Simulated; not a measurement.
All numbers below come from DFT PBE, scalar-relativistic, plane waves, PAW. All cells share a 420 eV cutoff and Γ-centred k meshes spaced at most about 0.3 Å⁻¹ (about 0.25 or finer for metals, 2π included). No spin polarisation.

Each guess is relaxed in cell and atoms at zero pressure, on a coarse mesh first where it starts far from rest and then on a converged one. The steps can't lower the symmetry of the start, but it can rise. Energies are static (0 K, no zero-point motion).

Two unrelaxed guesses for HfO3:

A.

```xyz
8
Lattice="4.7760 0.0000 0.0000 0.0000 4.7760 0.0000 0.0000 0.0000 4.7760" Properties=species:S:1:pos:R:3 pbc="T T T"
Hf    0.0000    0.0000    0.0000
Hf    2.3880    2.3880    2.3880
O     1.1940    0.0000    2.3880
O     3.5820    0.0000    2.3880
O     2.3880    1.1940    0.0000
O     2.3880    3.5820    0.0000
O     0.0000    2.3880    1.1940
O     0.0000    2.3880    3.5820
```

B.

```xyz
4
Lattice="2.5126 0.0000 0.0000 -1.2563 2.1760 0.0000 0.0000 0.0000 7.7142" Properties=species:S:1:pos:R:3 pbc="T T T"
Hf    0.0000    0.0000    0.0000
O     0.0000    0.0000    3.8571
O     0.0000    1.4507    1.9532
O     0.0000    1.4507    5.7611
```

**Question.** Do they relax into the same structure? If not, which is lower?

**Answer.** No. A ends lower, by 0.54 eV/atom. A: Pm-3n at 13.6 Å³/atom → Pm-3n at 8.9 Å³/atom; B: P-6m2 at 10.5 Å³/atom → P-6m2 at 12.9 Å³/atom. Counting O atoms around Hf (those within 1.25 times the shortest such distance or 1.15 times the sum of covalent radii, 1.27 where that leaves under three; a plus sign parts nearer from farther groups), the end of A has Hf 12 and the end of B has Hf 2+6. The end of B holds O–O pairs (shortest 1.52 Å, as in peroxide); in the end of A the shortest O–O distance is 2.07 Å. End of A. Conventional cell: a = 4.141 Å. Around Hf lie 12 O at 2.31 Å; O is surrounded by 2 O at 2.07 Å, 4 Hf at 2.31 Å and 8 O at 2.54 Å. End of B. Conventional cell: a = 3.831 Å, c = 4.057 Å. Around Hf lie 2 O at 2.03 Å and 6 O at 2.34 Å; around O on a site of symmetry -6m2 lie 2 Hf at 2.03 Å and 6 O at 2.55 Å; O on a site of symmetry 3m is surrounded by 1 O at 1.52 Å, 3 Hf at 2.34 Å and 4 O at 2.54–2.55 Å.

Ends held by symmetry can be saddle points. Neither end is the lowest form computed: that has space group P2_1/m (No. 11) and lies 0.37 eV/atom below the better end. Spin–orbit coupling, which can matter for Hf, is left out. Some structure types and database cells were kept out of the candidates from the start, so a known form may be missing.
